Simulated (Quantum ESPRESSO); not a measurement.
## TiAs in Quantum ESPRESSO: the effect of target pressure

TiAs:

```
Ti As
1.0
     3.19461    0.00000    0.00000
     0.00000    3.19461    0.00000
     0.00000    0.00000    3.19461
Ti As
1 1
Direct
  0.50000 0.50000 0.50000
  0.00000 0.00000 0.00000
```

The cell was built by a generator and needn't be a form met in nature.

Alike in all runs:

| Item | Value |
| --- | --- |
| Program | Quantum ESPRESSO 7.5 |
| Task | phonons |
| Functional | PBEsol |
| Potentials or basis | GBRV 1.5 PBEsol |
| Cutoff | 612 eV |
| Density cutoff | 4898 eV |
| k mesh | 8 × 8 × 8 |
| Occupations | cold, width 0.2 eV |
| Spin | no spin polarisation |

Each run relaxes the cell or the atoms first.

```csv
target pressure,relaxed volume (Å³/atom),highest phonon frequency (cm⁻¹)
0 GPa,15.67,189
5 GPa,15.13,209
10 GPa,?,?
20 GPa,13.94,256
40 GPa,12.87,302
```

Problem. What does the run with target pressure 10 GPa give?

Solution. Relaxed volume 14.68 Å³/atom; highest phonon frequency 227 cm⁻¹.

Worked out: In Murnaghan's law V^(-B') rises as a straight line in P. The other rows fit best with B' = 4.0, V0 = 15.67 Å³/atom and B0 = 134 GPa, which gives 14.68 Å³/atom at 10 GPa, against the run's 14.68. A parabola through the other rows of the highest phonon frequency, of slope 3.34 cm⁻¹ per GPa there, gives 226 cm⁻¹, against the run's 227.

Caveats: the mesh is thin for the phonons of a metal; the cell is more than 3 GPa from zero pressure, which shifts response properties (some runs); the volume moved by over 15 % at a fixed basis, so the end points are rough (some runs).

Timing: 5 timed runs behind this (PBEsol phonon) needed 2 to 2.3 min of wall time each (median 2.3 min), on one thread of Arm Neoverse V2. The hosts were shared with other jobs.
